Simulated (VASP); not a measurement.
# MoS₂: self-consistent run

MoS₂, P6_3/mmc (no. 194), 6 atoms in the cell. SCAN; PAW potentials Mo_sv, S (PBE set).

## Input

INCAR:
```
ALGO = Normal ; EDIFF = 1E-7
ENCUT = 520 ; GGA_COMPAT = F
ISIF = 2 ; ISMEAR = 0
LASPH = T ; LCHARG = F
LMIXTAU = T ; LREAL = F
LWAVE = F ; METAGGA = SCAN
NELM = 100 ; PREC = Accurate
SIGMA = 0.02
```

KPOINTS:
```
k-points
0
Gamma
  8 8 2
```

POSCAR:
```
MoS2
1.0
    3.1690000000      0.0000000000      0.0000000000
   -1.5845000000      2.7444345046      0.0000000000
    0.0000000000      0.0000000000     12.3240000000
Mo S
2 4
Direct
    0.6666666667      0.3333333333      0.7500000000
    0.3333333333      0.6666666667      0.2500000000
    0.6666666667      0.3333333333      0.3770000000
    0.3333333333      0.6666666667      0.8770000000
    0.6666666667      0.3333333333      0.1230000000
    0.3333333333      0.6666666667      0.6230000000
```

Commands:
```
cat potpaw_PBE.64/Mo_sv/POTCAR potpaw_PBE.64/S/POTCAR > POTCAR
mpirun -np 1 vasp_std > vasp.out
```

## Result

- Pressure (GPa): -0.30
- Gap on the mesh (eV): 1.105
- Fermi level (eV): 7.441

Levels at the zone centre (eV from the valence top there):

| 1 | 2 | 3 |
|---|---|---|
| -1.178 | 0.000 | 2.280 |

The largest force is 0.289 eV/A.

VASP 6.6.1 took 218 s on 1 core (Intel Xeon 6975P-C (Granite Rapids)), a shared host.
